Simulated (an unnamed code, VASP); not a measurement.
**Two plane-wave programs on MgZn3O4**

Contents of INCAR:

```
SYSTEM = MgZn3O4
ALGO = Normal ; EDIFF = 1E-6
ENCUT = 520 ; GGA = PE
ISIF = 2 ; ISMEAR = 0
LASPH = .TRUE. ; LCHARG = .FALSE.
LREAL = .FALSE. ; LWAVE = .FALSE.
NBANDS = 41 ; NELM = 60
PREC = Accurate ; SIGMA = 0.1
```

Contents of KPOINTS:

```
k-points
0
G
  4 4 6
  0 0 0
```

POSCAR

```
MgZn3O4
1.0
    3.2514586400     -4.5982569100      0.0000000000
    3.2514586400      4.5982569100      0.0000000000
    0.0000000000      0.0000000000      3.2514586400
Mg Zn O
1 3 4
Direct
    0.0000000000      0.0000000000      0.5000000000
    0.0000000000      0.5000000000      0.0000000000
    0.5000000000      0.0000000000      0.0000000000
    0.5000000000      0.5000000000      0.5000000000
    0.7500000000      0.7500000000      0.0000000000
    0.7500000000      0.2500000000      0.5000000000
    0.2500000000      0.2500000000      0.0000000000
    0.2500000000      0.7500000000      0.5000000000
```

Input for the unnamed code:

```yaml
crystal:
  lattice:
    - [3.25145864, -4.59825691, 0.0]
    - [3.25145864, 4.59825691, 0.0]
    - [0.0, 0.0, 3.25145864]
  atoms:
    - { symbol: Mg, position: [0.0, 0.0, 0.5] }
    - { symbol: Zn, position: [0.0, 0.5, 0.0] }
    - { symbol: Zn, position: [0.5, 0.0, 0.0] }
    - { symbol: Zn, position: [0.5, 0.5, 0.5] }
    - { symbol: O, position: [0.75, 0.75, 0.0] }
    - { symbol: O, position: [0.75, 0.25, 0.5] }
    - { symbol: O, position: [0.25, 0.25, 0.0] }
    - { symbol: O, position: [0.25, 0.75, 0.5] }
basis:
  ecutwfc: 420
kpoints:
  mp_grid: { grid: [4, 4, 6] }
hamiltonian:
  xc: pbe
scf:
  occupations: { method: gaussian, width: 0.1 }
  lower_state_search: "off"
output:
  forces: true
  stress: true
  eigenvalues: true
```

Alike in both runs: task single point; functional PBE; k mesh 4 × 4 × 6; occupations gaussian, width 0.1 eV; no spin polarisation.

|  | VASP | unnamed code |
| --- | --- | --- |
| version | VASP 6.6.1 | unnamed code |
| potentials or method | VASP PAW PBE potentials, release 64 (Mg, Zn, O) | scalar-relativistic, plane waves, PAW |
| plane-wave cutoff (eV) | 520 | 420 |
| valence electrons in the cell | 62 | 70 |

The unnamed code gave:

| Item | Value |
| --- | --- |
| gap on the k mesh at the Fermi level (eV) | 0.39 |
| least direct gap on the mesh (eV) | 0.39 |
| pressure (GPa) | -20.2 |
| largest component of the traceless stress (GPa) | 0.25 |
| rms of the force components (eV/Å) | 0.072 |

What did VASP give for the same quantities?

gap on the k mesh at the Fermi level (eV): 0.37; least direct gap on the mesh (eV): 0.37; pressure (GPa): -20.2; largest component of the traceless stress (GPa): 0.25; rms of the force components (eV/Å): 0.084.

Atom by atom the forces differ by 0.013 eV/Å (rms over components). The two sets of potentials don't hold the same shells in valence.

Caveats: so large a pressure means that the cell lies far from this level's equilibrium, or that cutoff or potentials fall short (VASP).

Run times:

|  | unnamed code | VASP |
| --- | --- | --- |
| wall time | 14 s | not given |
| run on | 1 thread | 1 core |
| processor | Intel Xeon at 2.5 GHz (Skylake/Cascade Lake) | Intel Xeon Platinum 8259CL (Skylake/Cascade Lake) |
| launch command | `dft run input.yaml --threads 1 --pin off --max-ram 2560MiB --backend cpu --events-out ev --progress --plain --runs-dir out` | `mpirun -np 1 vasp_std > vasp.out` |

Each run was timed once on a shared host, so it is rough. A run may also have computed things that aren't shown. The unnamed code was a development build.
